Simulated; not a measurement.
# MgZnO2: a single-point run

The task is a single-point run on MgZnO2. The structure is shown as the input types it. The cell is built on a prototype (ordering on zincblende) and needn't be the phase found in nature.

Method: density functional or hybrid calculation with the settings of its input, plane waves (as first typed).

4 further runs of the same task are left out: 1 for a known fault of the program, 3 that didn't finish.

### 1 The starting structure

Symmetry: P-4m2, No. 115, tetragonal system. Conventional cell: a = 3.240 Å, b = 3.240 Å, c = 4.496 Å, α = 90.00°, β = 90.00°, γ = 90.00°. Around Mg (site symmetry -4m2) lie 4 O at 1.96 Å. Around O (site symmetry 2mm) lie 2 Mg at 1.96 Å and 2 Zn at 1.98 Å. Zn (site symmetry -4m2) is surrounded by 4 O at 1.98 Å.

As a file:

```
CELL_PARAMETERS angstrom
3.24023 0.00000 0.00000
0.00000 3.24023 0.00000
0.00000 0.00000 4.49646
ATOMIC_POSITIONS crystal
Mg 0.00000 0.00000 0.00000
O 0.00000 0.50000 0.24697
Zn 0.50000 0.50000 0.50000
O 0.50000 0.00000 0.75303
```

### 2 Input and run

Contents of input.yaml:

```yaml
crystal:
  lattice:
    - [3.2402285549, 0.0, 0.0]
    - [0.0, 3.2402285549, 0.0]
    - [0.0, 0.0, 4.4964555344]
  atoms:
    - { symbol: Mg, position: [0.0, 0.0, 0.0] }
    - { symbol: O, position: [0.0, 0.5, 0.2469693233] }
    - { symbol: Zn, position: [0.5, 0.5, 0.5] }
    - { symbol: O, position: [0.5, 0.0, 0.7530306767] }
kpoints:
  mp_grid: { grid: [6, 6, 4] }
hamiltonian:
  xc: pbe
scf:
  occupations: { method: fixed }
  n_extra_bands: 5
  max_iter: 50
output:
  forces: true
  stress: true
  eigenvalues: true
basis:
  ecutwfc: 120
```

The run is started by

```
dft run input.yaml --threads 4 --pin off --max-ram 3686MiB --backend cpu --events-out ev --progress --plain --runs-dir out
```

What happens when this is run?

The run converged and reported no error, with warnings (band overlap at count, cutoff below recommended, metallic iterate). It gives a pressure of -20 GPa, which is large.

The suspect setting: basis.ecutwfc is 120. The cutoff lies far under what these potentials need. The potentials' recommended cutoff is 420 eV.

To check: delete basis.ecutwfc (the default then holds).

Of two timed runs behind this (inputs of 4 atoms), the shorter took 0.86 s of wall time and the longer 1.8 s, on 4 threads (processor not recorded). For example: PBE single point, 1.8 s. The program was a development build.
